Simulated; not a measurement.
## ZrSnPt, relaxation

input.yaml:

```yaml
crystal:
  lattice:
    - [7.137068, 0.0, 0.0]
    - [-3.568534, 6.180886, 0.0]
    - [0.0, 0.0, 3.815801]
  atoms:
    - { symbol: Pt, position: [0.3333, 0.6667, 0.0] }
    - { symbol: Pt, position: [0.6667, 0.3333, 0.0] }
    - { symbol: Zr, position: [0.605, 0.0, 0.5] }
    - { symbol: Zr, position: [0.395, 0.395, 0.5] }
    - { symbol: Zr, position: [0.0, 0.605, 0.5] }
    - { symbol: Pt, position: [0.0, 0.0, 0.5] }
    - { symbol: Sn, position: [0.265, 0.0, 0.0] }
    - { symbol: Sn, position: [0.735, 0.735, 0.0] }
    - { symbol: Sn, position: [0.0, 0.265, 0.0] }
  symmetry: { tolerance: 0.0003 }
kpoints:
  mp_grid: { grid: [4, 4, 7], shift: [0, 0, 0] }
magnetization:
  spin_polarized: false
scf:
  occupations: { method: methfessel_paxton, width: 0.0163 }
  lower_state_search: "off"
hamiltonian:
  pseudopotentials: { kind: paw }
  xc: pbesol
basis:
  ecutwfc: 420
  fft_grid_basis: typed
relax:
  max_steps: 60
  cell: { p_target: 0.0 }
  f_tol: 0.03
output:
  forces: true
  stress: true
  eigenvalues: true
  populations: true
  elf: true
  write_potential: true
  volumetric_format: npy
  dos:
    e_range: [-12, 8]
    de: 0.05
    projected: { site_lists: { Pt: [Pt], Sn: [Sn], Zr: [Zr] } }
  bader: false
checkpoint:
  read: saved_state
```

The command:

```bash
dft run input.yaml --threads 2 --pin off --max-ram 2560MiB --backend cpu --events-out ev --progress --plain --runs-dir out
```

Origin of the cell: a known structure type with other elements, at an estimated volume, so it need not be a known compound.

The saved state is a converged single point of the same cell.

Steps («new basis» is an SCF on plane waves selected anew at the same cell):

```
step  ΔF (meV/atom)  max force component (eV/Å)  P (GPa)  volume (Å³)  SCF iterations   step was
   1            0.0                       0.475     6.84       168.33               6   accepted
   2          -10.4                       0.233    -5.89       182.79               6   accepted
   3          -26.9                       0.345    -0.97       176.55               6   accepted
   4          -29.4                       0.029     0.19       175.21               6   accepted
   5          -29.6                       0.035     0.08       175.43               4   accepted
   6          -29.6                       0.009     0.01       175.52               5   accepted
   7          -30.0                       0.009     0.00       175.52               5  new basis
```

The starting structure.

Space group P-62m (No. 189); the run's cell has a = 7.137 Å, b = 7.137 Å, c = 3.816 Å, α = 90.00°, β = 90.00°, γ = 120.00°. Shortest distances: Pt–Sn 2.66 Å, Pt–Zr 2.82 Å, Sn–Zr 3.09 Å, Sn–Sn 3.28 Å.

The relaxed structure.

Space group P-62m (No. 189); the run's cell has a = 7.115 Å, b = 7.115 Å, c = 4.004 Å, α = 90.00°, β = 90.00°, γ = 120.00°. Shortest distances: Pt–Sn 2.64 Å, Pt–Zr 2.85 Å, Sn–Zr 3.10 Å, Sn–Sn 3.28 Å.

```xyz
9
Lattice="7.1146 0.0000 0.0000 -3.5573 6.1614 0.0000 0.0000 0.0000 4.0039" Properties=species:S:1:pos:R:3 pbc="T T T"
Pt    0.0000    4.1076    0.0000
Pt    3.5573    2.0538    0.0000
Zr    4.2661    0.0000    2.0020
Zr    1.4242    2.4669    2.0020
Zr   -2.1331    3.6946    2.0020
Pt    0.0000    0.0000    2.0020
Sn    1.8935    0.0000    0.0000
Sn    2.6106    4.5216    0.0000
Sn   -0.9467    1.6398    0.0000
```

| Item | Value |
| --- | --- |
| Free energy lowered by | 30.0 meV/atom |
| Volume change | 4.27 % |
| Final pressure | 0.00 GPa |
| Relaxation steps listed | 7 |

Caveats: no moments, though an odd count or open d shells may carry them; no spin-orbit coupling, though heavy elements are present; the relaxation held the start's symmetry, so the end may be a saddle point.

It ran for 100 s of wall time on 2 CPU thread(s) of a shared host, from a saved density.
